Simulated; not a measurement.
The calculation used DFT PBE, scalar-relativistic, plane waves, PAW. Cutoff 420 eV, Γ-centred meshes of about 0.25 Å⁻¹ or finer for metals and 0.3 Å⁻¹ for insulators (2π included), Gaussian smearing. No spin polarisation.

Relaxed structures of Hf2Cl5, with energies over the first row. Coordination counts Cl atoms around Hf (those within 1.25 times the shortest such distance or 1.15 times the sum of covalent radii, 1.27 where that leaves under three).

| # | form | sites | V (Å³/atom) | coordination | ΔE (meV/atom) |
| --- | --- | --- | --- | --- | --- |
| 1 | P2/m | Hf 2m; Cl 2n, 2m, 1g | 27.8 | Hf 6 | 0 |
| 2 | Cmmm | Hf 4i; Cl 4j, 2a, 4i | 26.0 | Hf 6 | 8 |
| 3 | C2/m | Hf 4i; Cl 4i, 4i, 2a | 25.8 | Hf 8 | 66 |

A further structure, relaxed alike:

```xyz
7
Lattice="3.7151 -6.8119 0.0000 3.7151 6.8119 0.0000 -1.2703 0.0000 4.1591" Properties=species:S:1:pos:R:3 pbc="T T T"
Hf    2.4464    0.0000    0.7491
Hf    3.7134    0.0000    3.4100
Cl    0.0000    0.0000    0.0000
Cl    4.4584    1.5345    1.3636
Cl    1.7014    1.5345    2.7954
Cl    1.7014   -1.5345    2.7954
Cl    4.4584   -1.5345    1.3636
```

Question: Where does it fall in the ranking, and at what energy?

Answer: It is the lowest, 27 meV/atom below row 1, with space group C2/m (No. 12) and 30.1 Å³/atom. Counting Cl atoms around Hf, this cell has Hf 7 and row 1 has Hf 6. Around Hf lie 7 Cl at 2.56–2.66 Å and 2 Hf at 2.95 Å; Cl on a site of symmetry 2/m is surrounded by 2 Hf at 2.56 Å; Cl on a site of symmetry 1 has 3 Hf at 2.60–2.66 Å and 3 Cl at 3.07–3.11 Å.

The k mesh leaves some 4 meV/atom of noise in the energy of each metallic cell. Weakly bound directions are ill-defined at this level, which has no dispersion term (C2/m at 30.1 Å³/atom, C2/m at 25.8 Å³/atom), and this can change margins and order among such cells. Spin–orbit coupling, which can matter for Hf, is left out. In C2/m at 30.1 Å³/atom, P2/m, Cmmm, C2/m at 25.8 Å³/atom an odd number of electrons in the primitive cell allows no gap without spin; a larger cell or a magnetic state could open one. With atoms moved at random, row 1 and the further cell came back. Row 2 and row 3 had no clear such test and can be saddle points. Some structure types and database cells were kept out of the candidates from the start, so a known form may be missing.

Wall-clock times, where recorded: PBE cell relaxation (4 runs, 7 atoms), 1.9 to 18 min each on one thread; PBE phonon run, 19 min on 3 threads. They ran on Arm Neoverse V2. Launch command of the longest: `dft run input.yaml --threads 3 --pin off --max-ram 7680MiB --backend cpu --events-out ev --progress --plain --runs-dir out`. This isn't a like-for-like benchmark. The hosts were shared, so the times are rough. The program was a development build.
